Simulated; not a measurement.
The cell is AsSI (Janus 1T monolayer); cell and atoms were relaxed with r2SCAN. In-plane lattice: a = 3.820 Å, b = 3.820 Å, γ = 120.0°; thickness between the outer nuclei 3.22 Å. Around As lie 3 S at 2.52 Å and 3 I at 2.98 Å; around S lie 3 As at 2.52 Å; around I lie 3 As at 2.98 Å.

```cif
data_structure
_symmetry_space_group_name_H-M 'P 1'
_symmetry_Int_Tables_number 1
_cell_length_a 3.8203
_cell_length_b 3.8203
_cell_length_c 29.6538
_cell_angle_alpha 90.000
_cell_angle_beta 90.000
_cell_angle_gamma 120.000
_cell_volume 374.80
loop_
_atom_site_label
_atom_site_type_symbol
_atom_site_fract_x
_atom_site_fract_y
_atom_site_fract_z
_atom_site_occupancy
As1 As 0.00000 0.00000 0.31226 1
S1 S 0.33333 0.66667 0.35349 1
I1 I 0.66667 0.33333 0.24476 1
```
Periodic in the plane only; c spans the vacuum.

The questions ask for values computed with a PAW code on this geometry. No magnetic order. The prototype was imposed, so other structures may be more stable.

Task: What gap does r2SCAN give, and where are the band edges?

Result: With r2SCAN the valence top lies at K–Γ (0.64 of the way from K) and the conduction bottom at Γ, 1.83 eV higher; the smallest vertical gap, at Γ–M (0.30 of the way from Γ), is 1.94 eV.

Task: How does the gap change from r2SCAN to PBE (12×12×1)?

Result: The PBE gap is indirect, 1.63 eV (K–Γ (0.60 of the way from K) to Γ), below the direct gap of 1.80 eV at Γ–M (0.30 of the way from Γ). The gap differs by -0.20 eV from r2SCAN's.

Task: Estimate the gap with PBE+SOC on 12×12×1.

Result: With PBE+SOC the valence top lies at K–Γ (0.64 of the way from K) and the conduction bottom at Γ, 1.453 eV higher; the smallest vertical gap, at Γ, is 1.455 eV. Least and direct gap differ so little that the kind isn't settled. Spin-orbit coupling itself accounts for -0.176 eV. The gap differs by -0.38 eV from r2SCAN's.

Task: Order these levels by the gap that they give, smallest first.
A. r2SCAN
B. Hartree-Fock
C. LDA
D. HSE06
E. PBE0
F. PBE

Result: C (1.55 eV), F (1.63 eV), A (1.83 eV), D (2.20 eV), E (2.84 eV), B (7.01 eV).

Task: Roughly how does the cost of the PBE+SOC run (12×12×1) compare with r2SCAN's (12×12×1)?

Result: About 2.2 times as much (90 core-seconds against 40 core-seconds, on 4 threads of Intel(R) Xeon(R) Platinum 8488C (Sapphire Rapids), on a shared host).

Only the levels marked +SOC include spin-orbit coupling.

Where an edge lies off the special points, it is a point of the mesh or the k point where a search put PBE's edge or least direct gap, reused for the other functionals, whose own edges may lie a little apart; PBE's own value is read along its path and can be a few hundredths of an eV high.

The meshes of the hybrids are coarse, so their gaps aren't converged to the digits shown.

For some runs the program warns that the potential is rough where the density is thin, which bears on empty states near the vacuum.

Run but not listed, since they were read on a mesh alone, on too coarse a mesh, or into states of the vacuum: LC-ωPBE.
